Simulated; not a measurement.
# Structure relaxation of In₄SnP₃

Level of theory: DFT PBE, scalar-relativistic, plane waves, PAW. Cutoff 420 eV, Γ-centred k mesh, Gaussian smearing, no spin polarisation in the final step.

The start puts In₄SnP₃ on the sites of a reported VCu3S4 cell (P-43m, No. 215), with Sn in place of V, P in place of Cu, In in place of S, at a guessed volume.

```
CELL_PARAMETERS angstrom
5.85115 0.00000 0.00000
0.00000 5.85115 0.00000
0.00000 0.00000 5.85115
ATOMIC_POSITIONS crystal
In 0.23500 0.23500 0.23500
In 0.23500 0.76500 0.76500
In 0.76500 0.76500 0.23500
In 0.76500 0.23500 0.76500
Sn 0.00000 0.00000 0.00000
P 0.50000 0.00000 0.00000
P 0.00000 0.50000 0.00000
P 0.00000 0.00000 0.50000
```

Steps on the 4×4×4 mesh (8 atoms). 8 of 8 steps are shown, and the free energy counts from the last. Trial steps that were taken back and renewals of the plane-wave basis can be among the rows.

```tsv
step	ΔF (meV/atom)	V (Å³/atom)	P (GPa)	largest force component (eV/Å)
1	1094.9	25.04	27.21	4.390
2	390.5	26.92	9.65	1.768
3	176.0	26.91	3.63	0.883
4	53.7	25.99	1.01	0.648
5	1.6	24.97	0.17	0.141
6	0.6	25.29	-0.15	0.068
7	0.0	25.12	0.07	0.003
8	0.0	25.12	0.05	0.003
```

A final relaxation ran on a 6×6×6 mesh. The relaxed crystal, P-43m (No. 215):

```
In Sn P
1.0
     5.88125    0.00000    0.00000
     0.00000    5.88125    0.00000
     0.00000    0.00000    5.88125
In Sn P
4 1 3
Direct
  0.30822 0.30822 0.30822
  0.30822 0.69178 0.69178
  0.69178 0.69178 0.30822
  0.69178 0.30822 0.69178
  0.00000 0.00000 0.00000
  0.50000 0.00000 0.00000
  0.00000 0.50000 0.00000
  0.00000 0.00000 0.50000
```

```json
{
  "Volume per atom": "25.43 Å³",
  "Density": "5.48 g/cm³",
  "Energy over the elements": "0.11 eV/atom",
  "Gap on the 6×6×6 mesh": "0 eV (a metal)"
}
```

Energies over the elements count from the elements' standard structures at the same level, with no empirical corrections.

The final run used a 6×6×6 mesh on its 8-atom cell and 0.10 eV smearing. For metals, differences of a few meV/atom aren't resolved.

A structure relaxed within its symmetry needn't be a true minimum.

Cost: 3 runs of about 2.5 core-minutes in all, on Arm Neoverse V2 (shared hosts).